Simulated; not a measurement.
Method: DFT PBE, scalar-relativistic, plane waves, PAW. All cells share a 420 eV cutoff and Γ-centred k meshes spaced at most about 0.3 Å⁻¹ (about 0.25 or finer for metals, 2π included). No spin polarisation.

All energies are static (0 K, no zero-point motion).

Question: Order these relaxed structures of TiW3N4 by energy, lowest first, with the energy over the lowest of them.
A.

```cif
data_structure
_symmetry_space_group_name_H-M 'Pm-3m'
_symmetry_Int_Tables_number 221
_cell_length_a 4.3235
_cell_length_b 4.3235
_cell_length_c 4.3235
_cell_angle_alpha 90.000
_cell_angle_beta 90.000
_cell_angle_gamma 90.000
_cell_volume 80.82
loop_
_atom_site_label
_atom_site_type_symbol
_atom_site_symmetry_multiplicity
_atom_site_Wyckoff_symbol
_atom_site_fract_x
_atom_site_fract_y
_atom_site_fract_z
_atom_site_occupancy
Ti1 Ti 1 b 0.50000 0.50000 0.50000 1
W1 W 3 d 0.00000 0.00000 0.50000 1
N1 N 3 c 0.50000 0.50000 0.00000 1
N2 N 1 a 0.00000 0.00000 0.00000 1
```

B.

```cif
data_structure
_symmetry_space_group_name_H-M 'P-6m2'
_symmetry_Int_Tables_number 187
_cell_length_a 2.8702
_cell_length_b 2.8702
_cell_length_c 11.4116
_cell_angle_alpha 90.000
_cell_angle_beta 90.000
_cell_angle_gamma 120.000
_cell_volume 81.41
loop_
_atom_site_label
_atom_site_type_symbol
_atom_site_symmetry_multiplicity
_atom_site_Wyckoff_symbol
_atom_site_fract_x
_atom_site_fract_y
_atom_site_fract_z
_atom_site_occupancy
Ti1 Ti 1 b 0.00000 0.00000 0.50000 1
W1 W 1 a 0.00000 0.00000 0.00000 1
W2 W 2 g 0.00000 0.00000 0.25380 1
N1 N 2 i 0.66667 0.33333 0.87138 1
N2 N 2 i 0.66667 0.33333 0.37394 1
```

Answer: B (0 meV/atom), A (290 meV/atom). Forms: B P-6m2; A Pm-3m. Counting N atoms around Ti and W (those within 1.25 times the shortest such distance or 1.15 times the sum of covalent radii): B has Ti 6, W 6; A has Ti 6, W 6. Both come from invented guesses. The lowest form computed isn't among them: it has Ti and W ordered on tungsten carbide sites, space group P-6m2 (No. 187), 10.1 Å³/atom and lies 54 meV/atom below the best shown.

These runs have no spin–orbit coupling, which can matter for W. Cells relaxed within their symmetry can be saddle points. Some types were kept out of the candidates beforehand, so the set may lack a known form.
